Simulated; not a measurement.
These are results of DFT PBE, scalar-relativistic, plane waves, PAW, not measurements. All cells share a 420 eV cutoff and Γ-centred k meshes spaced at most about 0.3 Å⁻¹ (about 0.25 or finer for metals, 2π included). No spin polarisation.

These are static total energies at zero pressure.

Two relaxed structures of Ti5WC6:

1.

```yaml
crystal:
  lattice:
    - [3.06342, 0.00000, 0.00000]
    - [-1.53171, 2.65300, 0.00000]
    - [0.00000, 0.00000, 15.07209]
  atoms:
    - { symbol: Ti, position: [0.66667, 0.33333, 0.66866] }
    - { symbol: Ti, position: [0.33333, 0.66667, 0.33134] }
    - { symbol: Ti, position: [0.66667, 0.33333, 0.16525] }
    - { symbol: Ti, position: [0.00000, 0.00000, 0.00000] }
    - { symbol: Ti, position: [0.33333, 0.66667, 0.83475] }
    - { symbol: W, position: [0.00000, 0.00000, 0.50000] }
    - { symbol: C, position: [0.33333, 0.66667, 0.58371] }
    - { symbol: C, position: [0.66667, 0.33333, 0.41630] }
    - { symbol: C, position: [0.00000, 0.00000, 0.24993] }
    - { symbol: C, position: [0.33333, 0.66667, 0.08330] }
    - { symbol: C, position: [0.66667, 0.33333, 0.91670] }
    - { symbol: C, position: [0.00000, 0.00000, 0.75007] }
```

2.

```yaml
crystal:
  lattice:
    - [3.00758, 0.00000, 0.00000]
    - [-1.50379, 2.60464, 0.00000]
    - [0.00000, 0.00000, 16.45088]
  atoms:
    - { symbol: Ti, position: [0.00000, 0.00000, 0.82956] }
    - { symbol: Ti, position: [0.00000, 0.00000, 0.17044] }
    - { symbol: Ti, position: [0.00000, 0.00000, 0.33571] }
    - { symbol: Ti, position: [0.00000, 0.00000, 0.50000] }
    - { symbol: Ti, position: [0.00000, 0.00000, 0.66429] }
    - { symbol: W, position: [0.00000, 0.00000, 0.00000] }
    - { symbol: C, position: [0.66667, 0.33333, 0.91890] }
    - { symbol: C, position: [0.66667, 0.33333, 0.08110] }
    - { symbol: C, position: [0.66667, 0.33333, 0.24990] }
    - { symbol: C, position: [0.66667, 0.33333, 0.41673] }
    - { symbol: C, position: [0.66667, 0.33333, 0.58327] }
    - { symbol: C, position: [0.66667, 0.33333, 0.75010] }
```

Question: Which would you expect to be lower, and how large is the difference?

Answer: Cell 1 is lower, by 0.56 eV/atom. Cell 1 has Ti and W ordered on rock salt sites, space group P-3m1 (No. 164), 10.2 Å³/atom and no gap on its mesh; cell 2 has Ti and W ordered on tungsten carbide sites, space group P-6m2 (No. 187), 10.7 Å³/atom and no gap. Counting C atoms around Ti and W (those within 1.25 times the shortest such distance or 1.15 times the sum of covalent radii, 1.27 where that leaves under three), cell 1 and cell 2 both have Ti 6, W 6. The denser one is the lower, and pressure would at first widen the difference. Both come from invented guesses.

Spin–orbit coupling, which can matter for W, is left out. Cells relaxed within their symmetry can be saddle points.
